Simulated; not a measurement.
**Equation of state of yttrium, hcp**

Level of theory: DFT, revPBE, plane waves (420 eV) with PAW, scalar-relativistic. The PAW files were generated under PBE, with cores re-solved for the functional.

The cell is scaled uniformly from the relaxed one, with fractional coordinates and shape fixed. Energies are extrapolated to zero smearing, pressures are those at the given smearing. Magnetic state: spin not included.

```json
{"V (Å³/atom)": "29.799", "E − E₀ (meV/atom)": "67.0", "P (GPa)": "5.96"}
{"V (Å³/atom)": "31.153", "E − E₀ (meV/atom)": "27.5", "P (GPa)": "3.65"}
{"V (Å³/atom)": "32.508", "E − E₀ (meV/atom)": "6.1", "P (GPa)": "1.68"}
{"V (Å³/atom)": "33.862", "E − E₀ (meV/atom)": "0.0", "P (GPa)": "0.01"}
{"V (Å³/atom)": "35.217", "E − E₀ (meV/atom)": "7.0", "P (GPa)": "-1.41"}
{"V (Å³/atom)": "36.571", "E − E₀ (meV/atom)": "25.2", "P (GPa)": "-2.61"}
{"V (Å³/atom)": "37.926", "E − E₀ (meV/atom)": "52.7", "P (GPa)": "-3.62"}
```

Fit a third-order Birch-Murnaghan equation.

V₀ = 33.78 Å³/atom, B₀ = 39 GPa, B₀′ = 3.1.

Cost: 7 timed runs behind this (revPBE equation of state; inputs of 2 atoms) took 5.7 to 9.8 s of wall time each (median 7.7 s), on one thread (processor not recorded). The program was a development build.
